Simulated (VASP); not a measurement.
**BeS (zincblende): one r²SCAN single-point calculation in two programs**

```cif
data_structure
_symmetry_space_group_name_H-M 'P 1'
_symmetry_Int_Tables_number 1
_cell_length_a 3.4426
_cell_length_b 3.4426
_cell_length_c 3.4426
_cell_angle_alpha 60.000
_cell_angle_beta 60.000
_cell_angle_gamma 60.000
_cell_volume 28.85
loop_
_atom_site_label
_atom_site_type_symbol
_atom_site_fract_x
_atom_site_fract_y
_atom_site_fract_z
_atom_site_occupancy
Be1 Be 0.00000 0.00000 0.00000 1
S1 S 0.25000 0.25000 0.25000 1
```

Datasets and cutoffs are each program's own. VASP's cell holds 8 valence electrons and the unnamed code's 8. The unnamed code's stress includes a Pulay correction; VASP's doesn't.

Cutoffs: 520 eV in VASP, 500 eV in the unnamed code. k meshes: 10×10×10 and 10×10×10.

```tsv
	VASP	unnamed code
gap between bands v and c	3.60 eV	3.59 eV
least direct gap	6.26 eV	6.23 eV
pressure	0.3 GPa	0.0 GPa
```

Band v is the last that the valence electrons fill when counted band by band, and c is the next. Levels in eV from the top of v, the unnamed code:

```tsv
point	v−1	v	c	c+1
Γ	0.00	0.00	6.23	6.23
X	-2.68	-2.68	3.59	5.36
W	-3.92	-3.35	6.94	8.68
K	-4.14	-2.22	4.85	8.04
L	-1.04	-1.04	6.03	7.11
```

VASP:

| point | v−1 | v | c | c+1 |
| --- | --- | --- | --- | --- |
| Γ | 0.00 | 0.00 | 6.26 | 6.26 |
| X | -2.67 | -2.67 | 3.60 | 5.39 |
| W | -3.92 | -3.35 | 6.96 | 8.73 |
| K | -4.13 | -2.21 | 4.87 | 8.08 |
| L | -1.04 | -1.04 | 6.06 | 7.14 |

Run time: the r2SCAN single point behind this (2 atoms in its input) needed 30 s (wall time) on one MPI rank of Intel Xeon 6975P-C. Command: `mpirun -np 1 vasp_std`. The host was shared with other jobs.
